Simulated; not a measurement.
# Two states of LiCo

```
Li Co
1.0
     2.79307    0.00000    3.11677
     0.00000    2.79307    0.00000
     2.79307    0.00000   -3.11677
Li Co
2 2
Direct
  0.00000 0.50000 0.50000
  0.50000 0.50000 0.00000
  0.00000 0.00000 0.00000
  0.50000 0.00000 0.50000
```

The numbers come from plane-wave PAW DFT: PBE, 420 eV, 4×6×4 Γ-centred k points, methfessel-paxton occupations (width 0.019 eV). Nothing was relaxed.

State A: Co3 up, Co4 up (collinear spin). State B: no moments (no spin polarisation).

Problem. Which state is lower, and how do they differ?

Solution. State A is lower by 170.4 meV an atom at zero smearing.

| state | free energy (meV/atom) | largest moment in a small sphere (μB) | net moment (μB/cell) | gap on mesh (eV) | pressure (GPa) | largest force (eV/Å) |
| --- | --- | --- | --- | --- | --- | --- |
| A | 0.0 | 1.64 | 3.02 | metal | -3.8 | 0.00 |
| B | 170.4 | 0.00 | 0.00 | metal | -7.0 | 0.00 |

Origin: a known structure type with other elements, at an estimated volume, so it need not be a known compound. Caveats: the k mesh is coarse if the cell is a metal.

Run times: of two timed runs behind this (inputs of 4 atoms), the shorter took 15 s of wall time and the longer 19 s, on one thread (processor not recorded). The program was a development build.
